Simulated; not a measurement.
# BaF2: the cell at several levels of theory

An exercise on one series of results from a longer session: the logs are not shown, and one member is left open.

Code: an electronic-structure code. PAW datasets, plane waves, zero pressure. Values at 0 K without nuclear motion; spin polarisation is off, and the phase may be a hypothetical one.

**The system as given**

The sheet's in-plane cell has a = 3.710 Å, b = 3.710 Å (γ = 120.0°), and its outermost atoms lie 3.02 Å apart along the normal. Around Ba lie 6 F at 2.62 Å; around F lie 3 Ba at 2.62 Å.

As a file:

```
CELL_PARAMETERS angstrom
3.71022 0.00000 0.00000
-1.85511 3.21315 0.00000
0.00000 0.00000 18.00000
ATOMIC_POSITIONS crystal
Ba 0.00000 0.00000 0.50000
F 0.33333 0.66667 0.58376
F 0.66667 0.33333 0.41624
```
The sheet repeats along a and b alone.

The first run:

input.yaml

```yaml
crystal:
  lattice:
    - [3.71022286, 0.0, 0.0]
    - [-1.85511143, 3.2131472505, 0.0]
    - [0.0, 0.0, 18.0]
  atoms:
    - { symbol: Ba, position: [0.0, 0.0, 0.5] }
    - { symbol: F, position: [0.3333333333, 0.6666666667, 0.5837558134] }
    - { symbol: F, position: [0.6666666667, 0.3333333333, 0.4162441866] }
  periodic: [true, true, false]
kpoints:
  mp_grid: { grid: [12, 12, 1] }
hamiltonian:
  xc: pbe
scf:
  occupations: { method: fermi_dirac, width: 0.02 }
relax:
  f_tol: 0.005
  cell: {}
output:
  write_density: true
  write_potential: true
  elf: true
  volumetric_format: npy
```

Steps of the session up to this table: Relaxation with PBE; Relaxing with r2SCAN; Relaxing with PBEsol; LDA: cell and atoms; HSE06: cell and atoms.

One of the session's tables, all rows but one given; the rest of the session is left out.

It belongs to the step «The cells side by side». 

```
 level  a (Å)  area (Å²/atom)
   PBE  4.209           5.113
r2SCAN  4.205           5.105
PBEsol      ?               ?
   LDA  4.102           4.858
 HSE06  4.196           5.082
```

**Question.** Estimate the row for PBEsol.

**Answer.** a (Å): 4.150; area (Å²/atom): 4.971. In the column «a (Å)» it lies between LDA (4.102) and HSE06 (4.196).

From the start to the first minimum the area moved by +28.7 %. LDA gives the smallest cell and PBE the largest; they differ by 5.3 % in area, a mean of 2.6 % in length. The meshes differ: PBE 12×12×1, r2SCAN 6×6×1, PBEsol 6×6×1, LDA 6×6×1, HSE06 6×6×1.

Limits of these values: Warnings in the runs' records: band table not solved further, xc potential rough in thin density, slab cell height set.

Wall-clock times with 3 atoms in the input: PBEsol relaxation, 31 s; LDA relaxation, 35 s; r2SCAN relaxation, 45 s; PBE relaxation, 1.7 min; HSE06 relaxation, 3 min. They ran on one NVIDIA H100 GPU, with 2 threads of AMD EPYC 7R13 (Zen 3). The times give a sense of scale, and aren't a controlled comparison. The hosts were shared with other jobs. The program was a development build.
